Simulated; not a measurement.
## Energy ranking of Sn₂H structures

Method: DFT PBE, scalar-relativistic, plane waves, PAW. Settings: cutoff 420 eV, Γ-centred meshes spaced at most about 0.3 Å⁻¹, and about 0.25 Å⁻¹ or finer for metals (2π included), Gaussian smearing. No spin polarisation.

Formation energies are uncorrected and refer to the elements' standard structures at the same level (H₂ as a molecule). The references include grey tin.

These are static total energies at zero pressure. Larger cells and other orderings weren't all tried, so the list isn't exhaustive. The k mesh leaves some 4 meV/atom of noise in the energy of each metallic cell. With hydrogen, zero-point motion can shift formation energies by some tens of meV/atom.

Invented guesses were relaxed alike, and ends that match in structure were merged. ΔE counts from the first row. Coordination counts H atoms around Sn (those within 1.25 times the shortest such distance or 1.15 times the sum of covalent radii; the shortest distance is added where it is long for a bond; a slash parts the counts of unlike sites). The ends were matched against large subsets of the Crystallography Open Database and the Materials Project, so a missing match doesn't prove that a structure is unreported.

```tsv
#	reached from	type and space group	atoms	Å³/atom	coordination	ΔE (meV/atom)	gap on mesh (eV)	in databases
1	a relaxed cell, shaken at random and relaxed again	P1 (No. 1)	6	23.5	Sn 1	0	0.00	no match
2	Mn2Ge type (P6_3/mmc)	P6_3/mmc (No. 194)	6	20.3	Sn 3/6 from 3.4 Å	104	0.00	no match
3	TcB2 type (P6_3/mmc)	anti-2H molybdenite, P6_3/mmc (No. 194)	6	19.8	Sn 3 from 2.5 Å	152	0.00	no match
4	CrSe2 type (P-3m1)	anti-cadmium iodide, P-3m1 (No. 164)	3	19.6	Sn 3 from 2.5 Å	159	0.00	no match
5	random cell	P6/mmm (No. 191)	6	21.7	Sn 6/6 from 3.6 Å/12+12 from 6.4 Å	178	0.00	no match
6	Hg2Rh type (P4/mmm)	P4/mmm (No. 123)	3	20.3	Sn 4 from 2.7 Å	238	0.00	no match
7	K2S type (Fm-3m)	anti-fluorite, Fm-3m (No. 225)	3	20.5	Sn 4 from 2.7 Å	253	0.00	no match
8	FeSi2 type (P4/mmm)	P4/mmm (No. 123)	3	20.4	Sn 4 from 2.7 Å	254	0.00	no match
```

The lowest: Space group P1 (No. 1), triclinic, a = 4.489 Å, b = 4.665 Å, c = 7.664 Å, α = 81.8°, β = 77.6°, γ = 64.2°. Sn on its first site is surrounded by 1 H at 1.93 Å and 4 Sn at 2.95–3.18 Å; Sn on its second site is surrounded by 1 H at 2.06 Å and 3 Sn at 3.03–3.07 Å; Sn on its third site has 1 H at 1.86 Å and 4 Sn at 3.03–3.18 Å; Sn on its fourth site is surrounded by 1 H at 1.96 Å and 3 Sn at 2.95–3.07 Å; around H on its first site lie 1 Sn at 1.86 Å and 1 Sn at 2.06 Å; 1 more site not described. Its energy over the elements is +0.24 eV/atom. It can't be a ground state, since the elements alone are lower. An observed structure of this formula, if there is one, may be missing.

Space group P1 (No. 1). a = 4.489 Å, b = 4.665 Å, c = 7.664 Å, α = 81.84°, β = 77.61°, γ = 64.23°
```tsv
atom	site	symmetry	x	y	z
Sn	1a	1	0.9295	0.2028	0.6128
Sn	1a	1	0.6039	0.4571	0.1457
Sn	1a	1	0.2710	0.2773	0.8948
Sn	1a	1	0.8450	0.7775	0.3738
H	1a	1	0.4655	0.8463	0.9660
H	1a	1	0.3851	0.9391	0.5070
```

The second: Space group P6_3/mmc (No. 194), hexagonal, a = 3.619 Å, c = 10.756 Å. Around Sn on a site of symmetry -3m lie 6 H at 3.41 Å, 6 Sn at 3.41 Å and 6 Sn at 3.62 Å; Sn on a site of symmetry -6m2 has 3 H at 2.09 Å and 6 Sn at 3.41 Å; H is surrounded by 3 Sn at 2.09 Å and 6 Sn at 3.41 Å. Counting H atoms around Sn, the first has Sn 1 and the second has Sn 3/6 from 3.4 Å. Shaken at random and relaxed again, row 7 falls into row 1, 253 meV/atom lower, so it is a saddle point or a shallow minimum. Cells without such a test can be saddle points. Some types were kept out of the candidates beforehand, so the set may lack a known form.
